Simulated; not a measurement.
Run record: CoSn$_{7}$S$_{8}$

System: CoSn$_{7}$S$_{8}$, a cell of a measured crystal with one cation replaced (not relaxed); the cell holds 16 atoms. One Sn of COD entry 8104281 is replaced by Co, with no charge compensation. Forces or pressure are large, so the cell is far from its computed equilibrium.

Method: DFT, PBE, PAW, plane waves, scalar-relativistic.

The input:

```yaml
crystal:
  lattice:
    - [11.2, 0.0, 0.0]
    - [0.0, 7.974, 0.0]
    - [0.0, 0.0, 4.334]
  atoms:
    - { symbol: S, position: [0.8508, 0.125, 0.4793] }
    - { symbol: S, position: [0.8508, 0.625, 0.4793] }
    - { symbol: S, position: [0.6492, 0.375, 0.9793] }
    - { symbol: S, position: [0.6492, 0.875, 0.9793] }
    - { symbol: S, position: [0.3508, 0.125, 0.0207] }
    - { symbol: S, position: [0.3508, 0.625, 0.0207] }
    - { symbol: S, position: [0.1492, 0.375, 0.5207] }
    - { symbol: S, position: [0.1492, 0.875, 0.5207] }
    - { symbol: Sn, position: [0.1194, 0.125, 0.1198] }
    - { symbol: Sn, position: [0.1194, 0.625, 0.1198] }
    - { symbol: Sn, position: [0.3806, 0.375, 0.6198] }
    - { symbol: Sn, position: [0.3806, 0.875, 0.6198] }
    - { symbol: Sn, position: [0.6194, 0.125, 0.3802] }
    - { symbol: Sn, position: [0.6194, 0.625, 0.3802] }
    - { symbol: Sn, position: [0.8806, 0.375, 0.8802] }
    - { symbol: Co, position: [0.8806, 0.875, 0.8802], spin: 3.0 }
magnetization:
  spin_polarized: true
hamiltonian:
  xc: pbe
  pseudopotentials: { kind: paw }
basis:
  ecutwfc: 420
kpoints:
  mp_grid: { grid: [1, 2, 3] }
scf:
  occupations: { method: fermi_dirac, width: 0.02 }
  lower_state_search: "off"
output:
  forces: true
  stress: true
  write_density: true
  write_potential: true
  elf: true
  volumetric_format: npy
```

Command:
```sh
dft run input.yaml --threads 4 --pin off --max-ram 9216MiB --backend cpu --events-out ev --progress --plain --runs-dir out
```

Program output, abridged:

```
Pseudopotentials: kind: paw
Pseudopotential: S, paw, valence charge 6, recommended cutoff 420 eV (normal), S.paw
Pseudopotential: Sn, paw, valence charge 14, recommended cutoff 420 eV (normal), Sn.paw
Pseudopotential: Co, paw, valence charge 17, recommended cutoff 420 eV (normal), Co.paw
Functional definition: PBE
Crystal: 16 atoms, lattice volume = 387.064 Å³
Basis set: ecut = 420 eV, 7585 PW (Γ), exchange–correlation on 150×108×60 points (8 copies of the dense FFT grid, shifted against one another)
Bands: 100, of which v1, the nominal top of the filled ones, is band 82 counted from 1 (81 counted from 0)
Symmetry: 2 space group operations
Space group: Pm (ITA 6), of the structure as read, at distance tolerance 7.3e-5 Å
Magnetic group: BNS 6.18 (UNI 25), of the structure as read, at distance tolerance 7.3e-5 Å
k-points: 4 of 6 (time reversal used)
Non-local potential: S, projectors of the file, l = 0: 2, l = 1: 2, l = 2: 2
Non-local potential: Sn, projectors of the file, l = 0: 2, l = 1: 2, l = 2: 2, l = 3: 2
Non-local potential: Co, projectors of the file, l = 0: 3, l = 1: 2, l = 2: 3, l = 3: 1
Initial density: superposition of atomic densities (chi_scale 0.1, normalization cell, long waves kept (reshape's long-wave potential 0.43 eV rms))
Starting moments: Σ|m| = 3 μB on 1 of 16 sites
Initial wavefunctions: pseudopotential atomic-orbital guess
Functional: x = pbe(κ = 0.804, μ = 0.2195149727645171), c = pbe(β = 0.06672455060314922)
SCF iter   1: F=—  HF=-54530.997877 eV  |F-HF|=—  |Δ(HF+E_count)|=         —  Δρ=1.46e-1 (↑2.20e-2 ↓1.46e-1)  dr2=1.46e2  dr2_m=1.55e1  M=0.133 μB ∫|m|=0.269 μB  β_m=0.30  ethr=3.10e-3  ⟨swp⟩=6.4  Hψ=3021  notcnv=0  defer=21
preconditioner: auto → Kerker (q_TF=auto, 2.362 Å⁻¹)  [metal: Δε(μ)=0.019 eV  Ē_g=15.058 eV  σ=0.020 eV  W_gap=0.23  n_scr=90 (ndim 8)  ℏωp=23.5 eV  f_vac=0.000  D(μ)=19.85/eV (n_scr^D=176)]
spin=Collinear: Kerker preconditioning applied to the charge; magnetization (m = ρ↑ − ρ↓) channel mixes plain (no charge-response kernel on spin).
SCF iter   2: F=—  HF=-54521.729689 eV  |F-HF|=—  |Δ(HF+E_count)|=    9.27e0  Δρ=1.03e-1 (↑5.16e-2 ↓1.03e-1)  dr2=6.81e1  dr2_m=2.78e0  M=4.805 μB ∫|m|=4.870 μB  β_m=0.30  ethr=3.10e-3  ⟨swp⟩=4.4  Hψ=1778  notcnv=0  defer=90
SCF iter   3: F=—  HF=-54518.363465 eV  |F-HF|=—  |Δ(HF+E_count)|=    3.37e0  Δρ=1.06e-1 (↑2.09e-2 ↓1.06e-1)  dr2=6.22e1  dr2_m=1.34e1  M=1.056 μB ∫|m|=1.163 μB  β_m=0.30  ethr=3.10e-3  ⟨swp⟩=3.0  Hψ=1799  notcnv=0  defer=78
SCF iter   4: F=—  HF=-54519.315668 eV  |F-HF|=—  |Δ(HF+E_count)|=   9.52e-1  Δρ=9.81e-2 (↑4.43e-2 ↓9.81e-2)  dr2=7.45e1  dr2_m=2.67e0  M=5.016 μB ∫|m|=5.159 μB  β_m=0.30  ethr=3.10e-3  ⟨swp⟩=3.9  Hψ=1812  notcnv=0  defer=90
SCF iter   5: F=—  HF=-54515.670597 eV  |F-HF|=—  |Δ(HF+E_count)|=    3.65e0  Δρ=2.54e-2 (↑2.54e-2 ↓1.73e-2)  dr2=1.55e0  dr2_m=1.22e0  M=3.000 μB ∫|m|=3.097 μB  β_m=0.30  ethr=3.10e-3  ⟨swp⟩=3.0  Hψ=1678  notcnv=0  defer=85
Mixer restart at iter 5: flushing history
spin-set hold released at iteration 5 (the charge has settled, or the pull on large starting moments outlasts its swing): the magnetisation degrees of freedom join the quasi-Newton model from the next iteration; the mixer history was flushed
SCF iter   6: F=—  HF=-54515.847990 eV  |F-HF|=—  |Δ(HF+E_count)|=   1.77e-1  Δρ=4.90e-2 (↑1.65e-2 ↓4.90e-2)  dr2=5.71e0  dr2_m=3.73e0  M=2.313 μB ∫|m|=2.385 μB  β_m=0.65  ethr=9.50e-4  ⟨swp⟩=2.2  Hψ=1086  notcnv=0  defer=79  recentre
SCF iter   7: F=—  HF=-54515.961974 eV  |F-HF|=—  |Δ(HF+E_count)|=   1.14e-1  Δρ=1.14e-2 (↑1.10e-2 ↓1.14e-2)  dr2=3.98e-1  dr2_m=4.02e-1  M=2.960 μB ∫|m|=3.017 μB  β_m=0.82  ethr=9.50e-4  ⟨swp⟩=2.0  Hψ=1175  notcnv=0  defer=80
SCF iter   8: F=—  HF=-54516.613661 eV  |F-HF|=—  |Δ(HF+E_count)|=   6.52e-1  Δρ=4.98e-2 (↑4.34e-3 ↓4.98e-2)  dr2=1.26e1  dr2_m=1.95e0  M=2.001 μB ∫|m|=2.101 μB  β_m=0.61  ethr=2.44e-4  ⟨swp⟩=3.1  Hψ=1588  notcnv=0  defer=94  recentre
SCF iter   9: F=—  HF=-54516.167314 eV  |F-HF|=—  |Δ(HF+E_count)|=   4.46e-1  Δρ=3.35e-2 (↑2.24e-3 ↓3.35e-2)  dr2=5.95e0  dr2_m=1.01e0  M=2.049 μB ∫|m|=2.175 μB  β_m=0.36  ethr=2.44e-4  ⟨swp⟩=2.9  Hψ=1518  notcnv=0  defer=92
[... 19 iterations left out ...]
SCF iter  29: F=—  HF=-54516.083454 eV  |F-HF|=—  |Δ(HF+E_count)|=   3.22e-5  Δρ=9.87e-5 (↑1.28e-5 ↓9.87e-5)  dr2=3.94e-5  dr2_m=8.40e-6  M=2.990 μB ∫|m|=3.051 μB  β_m=0.96  ethr=1.46e-7  ⟨swp⟩=2.1  Hψ=1342  notcnv=0  defer=94
SCF iter  30: F=—  HF=-54516.083400 eV  |F-HF|=—  |Δ(HF+E_count)|=   5.38e-5  Δρ=4.70e-5 (↑1.85e-5 ↓4.70e-5)  dr2=1.95e-5  dr2_m=9.10e-7  M=2.991 μB ∫|m|=3.052 μB  β_m=0.84  ethr=2.42e-8  ⟨swp⟩=2.0  Hψ=1361  notcnv=0  defer=94
SCF iter  31: F=—  HF=-54516.083400 eV  |F-HF|=—  |Δ(HF+E_count)|=   2.17e-7  Δρ=2.48e-5 (↑7.85e-6 ↓2.48e-5)  dr2=4.13e-6  dr2_m=3.69e-7  M=2.991 μB ∫|m|=3.051 μB  β_m=0.92  ethr=1.20e-8  ⟨swp⟩=1.0  Hψ=706  notcnv=0  defer=94
SCF iter  32: F=—  HF=-54516.083401 eV  |F-HF|=—  |Δ(HF+E_count)|=   9.08e-7  Δρ=2.08e-5 (↑4.40e-6 ↓2.08e-5)  dr2=2.03e-6  dr2_m=2.64e-7  M=2.991 μB ∫|m|=3.051 μB  β_m=0.96  ethr=2.54e-9  ⟨swp⟩=2.0  Hψ=1354  notcnv=0  defer=94
SCF iter  33: F=—  HF=-54516.083402 eV  |F-HF|=—  |Δ(HF+E_count)|=   6.21e-7  Δρ=1.49e-5 (↑1.42e-6 ↓1.49e-5)  dr2=9.63e-7  dr2_m=1.79e-7  M=2.990 μB ∫|m|=3.051 μB  β_m=0.98  ethr=1.25e-9  ⟨swp⟩=2.0  Hψ=1341  notcnv=0  defer=94
SCF iter  34: F=—  HF=-54516.083402 eV  |F-HF|=—  |Δ(HF+E_count)|=   5.27e-7  Δρ=6.05e-6 (↑1.46e-6 ↓6.05e-6)  dr2=5.70e-7  dr2_m=3.21e-8  M=2.990 μB ∫|m|=3.051 μB  β_m=0.99  ethr=5.91e-10  ⟨swp⟩=2.0  Hψ=1361  notcnv=0  defer=94
SCF iter  35: F=—  HF=-54516.083402 eV  |F-HF|=—  |Δ(HF+E_count)|=   1.11e-8  Δρ=8.65e-6 (↑2.26e-6 ↓8.65e-6)  dr2=5.47e-7  dr2_m=4.14e-8  M=2.990 μB ∫|m|=3.051 μB  β_m=0.99  ethr=3.50e-10  ⟨swp⟩=2.0  Hψ=778  notcnv=0  defer=94
SCF iter  36: F=—  HF=-54516.083402 eV  |F-HF|=—  |Δ(HF+E_count)|=   6.88e-9  Δρ=7.40e-6 (↑8.83e-7 ↓7.40e-6)  dr2=3.06e-7  dr2_m=4.05e-8  M=2.990 μB ∫|m|=3.051 μB  β_m=0.91  ethr=3.36e-10  ⟨swp⟩=2.0  Hψ=1352  notcnv=0  defer=94
SCF iter  37: F=—  HF=-54516.083402 eV  |F-HF|=—  |Δ(HF+E_count)|=   2.40e-9  Δρ=8.89e-6 (↑1.50e-6 ↓8.89e-6)  dr2=4.48e-7  dr2_m=5.02e-8  M=2.990 μB ∫|m|=3.051 μB  β_m=0.96  ethr=1.88e-10  ⟨swp⟩=1.0  Hψ=706  notcnv=0  defer=94
SCF iter  38: F=-54516.083402 eV  HF=-54516.083402 eV  |F-HF|=5.50e-8  |Δ(HF+E_count)|=   1.94e-8  Δρ=3.25e-6 (↑5.43e-7 ↓3.25e-6)  dr2=5.83e-8  dr2_m=6.96e-9  M=2.990 μB ∫|m|=3.051 μB  ethr=6.13e-11  ⟨swp⟩=15.0  Hψ=5864  notcnv=0
SCF 1 converged in 38 iterations: F = -54516.083402 eV  dr2 = 5.83e-8
  greatest PAW one-centre occupation: 1.004 electrons in one spin orbital (limit 2), on the Co atom at site 15 (counted from 0), in its partial waves of l = 1
SCF converged after 38 iterations
Magnetization: 2.9904 μB (82.9952 up, 80.0048 down)
Absolute magnetization: 3.0441 μB (∫|ρ↑−ρ↓|, with the PAW one-centre terms)
Spin contamination: 0.0179 ħ² per cell (⟨S²⟩ above its minimum at these occupations)
Per-site moments (μB) at R_I (Å): [(0.0871, 1.0836), (0.0871, 1.0836), (0.0097, 1.0836), (0.0936, 1.0836), (0.0159, 1.0836), (0.0159, 1.0836), (0.0196, 1.0836), (0.0259, 1.0836), (0.0094, 1.0836), (0.0094, 1.0836), (0.0037, 1.0836), (0.0033, 1.0836), (0.0062, 1.0836), (0.0062, 1.0836), (0.0146, 1.0836), (2.3520, 1.0836)]
Free energy (F): -54516.083402 eV
Harris-Foulkes:  -54516.083402 eV  (|F-HF|=5.50e-8)
Internal energy: -54516.079115 eV  (E = F + TS)
E sigma→0 (E₀):  -54516.081259 eV
Entropy (-TS):   -0.004287 eV (-0.268 meV/atom)
Fermi energy:    7.836472 eV
--- Per-component energies (eV) ---
  E_band       = -1172.737484
  E_kinetic    = 2590.083720
  E_local      = -12036.445943  (includes V_loc(G=0)·N_el)
  E_nonlocal   = 468.848846
  E_hartree    = 6186.169372
  E_xc         = -3609.663627
  E_vxc        = -1568.878404  (∫ρ·V_xc dr)
  E_paw        = -35262.366812  (= ΣΔE_a)
  E_vpaw       = -2998.700561  (= ΣTr[D̂ρ^β])
  E_aug_tail   = 0.000093  (compensation charges beyond the density's cutoff)
  E_ewald      = -12852.704765
  E_smearing   = -0.004287  (= −TS)
  E_closure    = -0.000000  (closes the sum)
  Σ components = -54516.083402   (vs F -54516.083402, Δ=0.00e0)
--- Forces (eV/Å), atoms counted from 1 ---
  atom   1  S      0.26890178    -0.79362739     0.65828370
  atom   2  S      0.26890178     0.79362739     0.65828370
  atom   3  S     -0.04720901     0.00000000     0.07621546
  atom   4  S      0.77402310     0.00000000    -0.04081874
  atom   5  S      0.02229770    -0.05853630    -0.01926640
  atom   6  S      0.02229770     0.05853630    -0.01926640
  atom   7  S     -0.16278017     0.00000000    -0.18924429
  atom   8  S     -0.34185892     0.00000000     0.18613953
  atom   9  Sn    -0.16037997    -0.05599939    -0.08061645
  atom  10  Sn    -0.16037997     0.05599939    -0.08061645
  atom  11  Sn     0.12093979     0.00000000    -0.09564718
  atom  12  Sn     0.21358067     0.00000000     0.02216501
  atom  13  Sn     0.27060894    -0.15456590     0.05662077
  atom  14  Sn     0.27060894     0.15456590     0.05662077
  atom  15  Sn    -0.09073882     0.00000000    -0.10034698
  atom  16  Co    -1.26884173     0.00000000    -1.08853239
  max |Σ_I F_I| component: 2.82e-5 eV/Å
--- Stress (GPa, compression-positive) ---
        1.340474       0.000000      -0.129184
        0.000000      -0.351724       0.000000
       -0.129174       0.000000      -0.363932
  P = ⅓ Tr σ = 0.2083 GPa (2.083 kbar)
--- Band table (eV; the first three rows and the last of 8) ---
k-point 0 ↑: bands = ["-88.6985", "-52.3015", "-51.9102", "-51.7716", "-13.5158", "-13.5129", "-13.4967", "-13.4885", "-13.4835", "-13.4788", "-13.4598", "-13.4479", "-13.4405", "-13.4326", "-13.4258", "-13.4232", "-13.4038", "-13.3948", "-13.3897", "-13.3795", "-13.3772", "-13.3605", "-13.3568", "-13.3385", "-13.2893", "-13.2812", "-13.2685", "-13.2638", "-13.2616", "-13.2560", "-13.2478", "-13.2434", "-13.2325", "-13.2246", "-13.2160", "-13.2094", "-13.2074", "-13.1984", "-13.1920", "-5.9143", "-5.3972", "-4.7620", "-4.7345", "-4.6202", "-4.4532", "-4.3016", "-4.0498", [...]
k-point 1 ↑: bands = ["-88.6985", "-52.3016", "-51.9102", "-51.7716", "-13.5235", "-13.5129", "-13.5003", "-13.4890", "-13.4739", "-13.4730", "-13.4605", "-13.4483", "-13.4420", "-13.4364", "-13.4266", "-13.4265", "-13.3990", "-13.3955", "-13.3898", "-13.3793", "-13.3692", "-13.3613", "-13.3569", "-13.3395", "-13.2946", "-13.2826", "-13.2717", "-13.2670", "-13.2649", "-13.2570", "-13.2391", "-13.2353", "-13.2266", "-13.2233", "-13.2141", "-13.2102", "-13.2097", "-13.1989", "-13.1932", "-5.4459", "-4.9863", "-4.6984", "-4.5645", "-4.5383", "-4.3023", "-4.1843", "-4.1592", [...]
k-point 2 ↑: bands = ["-88.6985", "-52.3015", "-51.9102", "-51.7716", "-13.5091", "-13.5065", "-13.4996", "-13.4974", "-13.4817", "-13.4803", "-13.4540", "-13.4539", "-13.4374", "-13.4363", "-13.4224", "-13.4202", "-13.4038", "-13.3962", "-13.3928", "-13.3790", "-13.3769", "-13.3616", "-13.3580", "-13.3396", "-13.2848", "-13.2756", "-13.2706", "-13.2680", "-13.2613", "-13.2592", "-13.2459", "-13.2456", "-13.2320", "-13.2211", "-13.2174", "-13.2111", "-13.2056", "-13.2027", "-13.1917", "-5.5724", "-5.5297", "-5.1912", "-4.9120", "-4.5143", "-4.4731", "-4.0584", "-4.0392", [...]
k-point 3 ↓: bands = ["-85.9518", "-49.4110", "-49.2920", "-49.2064", "-13.5097", "-13.5080", "-13.4951", "-13.4934", "-13.4688", "-13.4688", "-13.4512", "-13.4508", "-13.4356", "-13.4340", "-13.4250", "-13.4192", "-13.4002", "-13.3932", "-13.3916", "-13.3773", "-13.3670", "-13.3611", "-13.3564", "-13.3391", "-13.2851", "-13.2783", "-13.2694", "-13.2654", "-13.2590", "-13.2584", "-13.2346", "-13.2345", "-13.2201", "-13.2174", "-13.2147", "-13.2072", "-13.2030", "-13.1998", "-13.1868", "-5.1269", "-5.0902", "-4.7818", "-4.5272", "-4.5209", "-4.4442", "-4.1067", "-3.9619", [...]
```

The mesh is coarse, so energy differences (and at times their sign) aren't converged.

The run took 52 s on 4 threads of Intel(R) Xeon(R) Processor @ 2.50GHz (Skylake/Cascade Lake), with other jobs on the host, peak memory 1.2 GiB.
